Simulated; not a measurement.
The guess for Ba2ZrO4 was proposed by analogy with related compounds (I4/mmm, No. 139). Its size is a guess.

```
Ba Zr O
1.0
    -2.09000    2.09000    6.82500
     2.09000   -2.09000    6.82500
     2.09000    2.09000   -6.82500
Ba Zr O
2 1 4
Direct
  0.35500 0.35500 0.00000
  0.64500 0.64500 0.00000
  0.00000 0.00000 0.00000
  0.50000 0.00000 0.50000
  0.00000 0.50000 0.50000
  0.84500 0.84500 0.00000
  0.15500 0.15500 0.00000
```

These are results of DFT PBE, scalar-relativistic, plane waves, PAW, not measurements. Cutoff 420 eV, Gaussian smearing, Γ-centred meshes. Cell and atoms relax first on a coarse mesh, the cell is then made exact in the group found at 0.06 to 0.08 Å, and last on a converged mesh; the steps can't lower the symmetry of their start. No spin polarisation.

A guess keeps its type if space group and coordination stay and the shape of the cell changes little (axis ratios within about 15 %, angles within 6°); the volume may change.

Question: Does this structure survive the relaxation?

Answer: It keeps its type. The symmetry stays I4/mmm (No. 139). The end has the K2NiF4 type. The volume per atom grows by 1.0 %, from 17.0 to 17.2 Å³. The shortest distance goes from 2.09 Å (Zr–O) to 2.11 Å (Zr–O). The ratio c/a of the conventional cell changes by a factor of 0.98. Counting neighbours within 15 % of an atom's shortest distance, the start has Ba 9, O 1/2, Zr 6 and the end Ba 9, O 1/2, Zr 6.

Formation energies are uncorrected and refer to the elements' standard structures at the same level (O₂ as a molecule).

Question: At what energy does it end?

Answer: −3.089 eV/atom. It lies below the elements, which doesn't yet make it stable against other compounds or structures.

The last run used an 8×8×8 mesh for its 7-atom cell and Gaussian smearing of 0.02 eV. A later test with randomly moved atoms came back to the same energy, though modes that don't fit the test's cell weren't probed.

In counts of neighbours, a slash parts the counts of unlike sites.

Timing: of two of the runs behind this (PBE cell relaxation; inputs of 7 atoms), the shorter took 33 s of wall time and the longer 1.7 min, on one thread of Intel Xeon Platinum 8259CL (Skylake/Cascade Lake). Launch command: `dft run input.yaml --threads 1 --pin off --max-ram 2560MiB --backend cpu --events-out ev --progress --plain --runs-dir out`. The hosts were shared, and the program was a development build.
